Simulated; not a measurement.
Recipe of this trial structure of MgSe5: random cell by space group and Wyckoff sites (P-6m2, No. 187). Its size is a rough estimate.

```
Mg Se
1.0
     4.86356    0.00000    0.00000
    -2.43178    4.21196    0.00000
     0.00000    0.00000    7.44817
Mg Se
1 5
Direct
  0.33333 0.66667 0.50000
  0.00000 0.00000 0.00000
  0.33333 0.66667 0.73676
  0.33333 0.66667 0.26324
  0.66667 0.33333 0.15683
  0.66667 0.33333 0.84317
```

All numbers below come from an electronic-structure code, DFT PBE, scalar-relativistic, plane waves, PAW. Cutoff 420 eV, Gaussian smearing, Γ-centred meshes. Cell and atoms relax first on a coarse mesh and then on a finer one. In between, the cell is made exact in the group found at 0.06 Å. In metals the finer mesh still leaves noise of several meV/atom or more. The steps can't lower the symmetry of their start. No spin polarisation.

A guess keeps its type if space group and coordination stay and the shape of the cell changes little (axis ratios within about 15 %, angles within 6°); the volume may change.

**Question.** Will the relaxed cell still be of the starting type?

**Answer.** It doesn't keep its type. The symmetry stays P-6m2 (No. 187). The volume per atom shrinks by 8.3 %, from 25.4 to 23.3 Å³. The shortest distance goes from 1.76 Å (Mg–Se) to 2.66 Å (Mg–Se). The ratio c/a of the conventional cell changes by a factor of 1.80. Counting neighbours within 15 % of an atom's shortest distance, the start has Mg 2, Se 1/12 and the end Mg 6, Se 4/6. In detail, at the end Mg is surrounded by 6 Se at 2.66 Å; around Se on a site of symmetry -6m2 lie 6 Se at 2.84 Å; around Se on a site of symmetry 3m lie 3 Se at 2.84 Å and 3 Se at 3.14 Å; 1 more site not described.

Space group P-6m2 (No. 187). a = 3.881 Å, b = 3.881 Å, c = 10.725 Å, α = 90.00°, β = 90.00°, γ = 120.00°
```csv
atom,site,symmetry,x,y,z
Mg,1b,-6m2,0.0000,0.0000,0.5000
Se,1e,-6m2,0.6667,0.3333,0.0000
Se,2g,3m.,0.0000,0.0000,0.8380
Se,2h,3m.,0.3333,0.6667,0.3666
```

Energies over the elements count from the elements' standard structures at the same level, with no fitted energy shifts.

**Question.** At what energy does it end?

**Answer.** −0.05 eV/atom.

The last run used a 12×12×4 mesh (in the run's order of axes) for its 6-atom cell and Gaussian smearing of 0.10 eV. Weakly bound directions are ill-defined at this level, which has no dispersion term. The reference form of Se is held partly by dispersion forces, which this level lacks. Symmetry constrained the relaxation, so the result can be a saddle point. Another cell of MgSe5 relaxed alike, in R32, lies 62 meV/atom lower, so this cell isn't the stable form at this level.

In counts of neighbours, a slash parts the counts of unlike sites.

Wall times with 6 atoms in the input, where recorded: PBE single point, 14 s; PBE cell relaxation (3 runs), 45 s to 7.4 min each. They ran on one thread of Intel Xeon at 2.7 GHz. Launch command: `dft run input.yaml --threads 1 --pin off --max-ram 2560MiB --backend cpu --events-out ev --progress --plain --runs-dir out`. This isn't a like-for-like benchmark. The hosts were shared with other jobs. The program was a development build.
